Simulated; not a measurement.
Method: DFT PBE, scalar-relativistic, plane waves, PAW. Several structures of Si₂Sn₅ were relaxed, and the powder pattern of one of them was computed from 10° to 70° in 2θ (λ = 1.5406 Å; lines under 1 % are left out).

Cu Kα1 powder pattern (kinematic, no thermal factors).
2θ (°) (relative intensity): 15.68 (17), 19.55 (1), 22.24 (35), 29.78 (85), 31.66 (80), 32.45 (65), 35.51 (1), 36.23 (5), 37.48 (100), 39.70 (16), 44.01 (19), 45.38 (14), 45.97 (56), 48.30 (13), 49.85 (2), 56.25 (14), 56.89 (14), 58.91 (4), 59.40 (13), 60.26 (25), 61.23 (23), 65.06 (41), 65.99 (5), 66.12 (2), 67.96 (7), 68.43 (7), 68.88 (5)

**Question.** Which structure gives it?
A.

```cif
data_structure
_symmetry_space_group_name_H-M 'P4mm'
_symmetry_Int_Tables_number 99
_cell_length_a 4.6205
_cell_length_b 4.6205
_cell_length_c 8.4921
_cell_angle_alpha 90.000
_cell_angle_beta 90.000
_cell_angle_gamma 90.000
_cell_volume 181.30
loop_
_atom_site_label
_atom_site_type_symbol
_atom_site_symmetry_multiplicity
_atom_site_Wyckoff_symbol
_atom_site_fract_x
_atom_site_fract_y
_atom_site_fract_z
_atom_site_occupancy
Si1 Si 1 a 0.00000 0.00000 0.99177 1
Si2 Si 1 b 0.50000 0.50000 0.56697 1
Sn1 Sn 2 c 0.50000 0.00000 0.21844 1
Sn2 Sn 2 c 0.50000 0.00000 0.78740 1
Sn3 Sn 1 a 0.00000 0.00000 0.48872 1
```

B.

```cif
data_structure
_symmetry_space_group_name_H-M 'R-3m:H'
_symmetry_Int_Tables_number 166
_cell_length_a 6.0993
_cell_length_b 6.0993
_cell_length_c 16.7621
_cell_angle_alpha 90.000
_cell_angle_beta 90.000
_cell_angle_gamma 120.000
_cell_volume 540.03
loop_
_atom_site_label
_atom_site_type_symbol
_atom_site_symmetry_multiplicity
_atom_site_Wyckoff_symbol
_atom_site_fract_x
_atom_site_fract_y
_atom_site_fract_z
_atom_site_occupancy
Si1 Si 3 a 0.00000 0.00000 0.00000 1
Si2 Si 3 b 0.33333 0.66667 0.16667 1
Sn1 Sn 6 c 0.33333 0.66667 0.00318 1
Sn2 Sn 9 d 0.83333 0.66667 0.16667 1
```

C.

```cif
data_structure
_symmetry_space_group_name_H-M 'P6/mmm'
_symmetry_Int_Tables_number 191
_cell_length_a 5.1166
_cell_length_b 5.1166
_cell_length_c 8.8426
_cell_angle_alpha 90.000
_cell_angle_beta 90.000
_cell_angle_gamma 120.000
_cell_volume 200.48
loop_
_atom_site_label
_atom_site_type_symbol
_atom_site_symmetry_multiplicity
_atom_site_Wyckoff_symbol
_atom_site_fract_x
_atom_site_fract_y
_atom_site_fract_z
_atom_site_occupancy
Si1 Si 2 c 0.33333 0.66667 0.00000 1
Sn1 Sn 4 h 0.33333 0.66667 0.69112 1
Sn2 Sn 1 b 0.00000 0.00000 0.50000 1
```

D.

```cif
data_structure
_symmetry_space_group_name_H-M 'I4/mmm'
_symmetry_Int_Tables_number 139
_cell_length_a 7.9881
_cell_length_b 7.9881
_cell_length_c 5.5132
_cell_angle_alpha 90.000
_cell_angle_beta 90.000
_cell_angle_gamma 90.000
_cell_volume 351.80
loop_
_atom_site_label
_atom_site_type_symbol
_atom_site_symmetry_multiplicity
_atom_site_Wyckoff_symbol
_atom_site_fract_x
_atom_site_fract_y
_atom_site_fract_z
_atom_site_occupancy
Si1 Si 4 c 0.00000 0.50000 0.00000 1
Sn1 Sn 8 h 0.70177 0.70177 0.00000 1
Sn2 Sn 2 a 0.00000 0.00000 0.00000 1
```

**Answer.** D. Its strongest line, at 2θ = 37.48°, has d = λ/(2 sin θ) = 2.398 Å and is the (3 0 1) reflection of the conventional I4/mmm cell with a = 7.988 Å, c = 5.513 Å. The others have their strongest lines at 34.6° (A); 33.4° (B); 35.0° (C).

The cells needn't be stable.
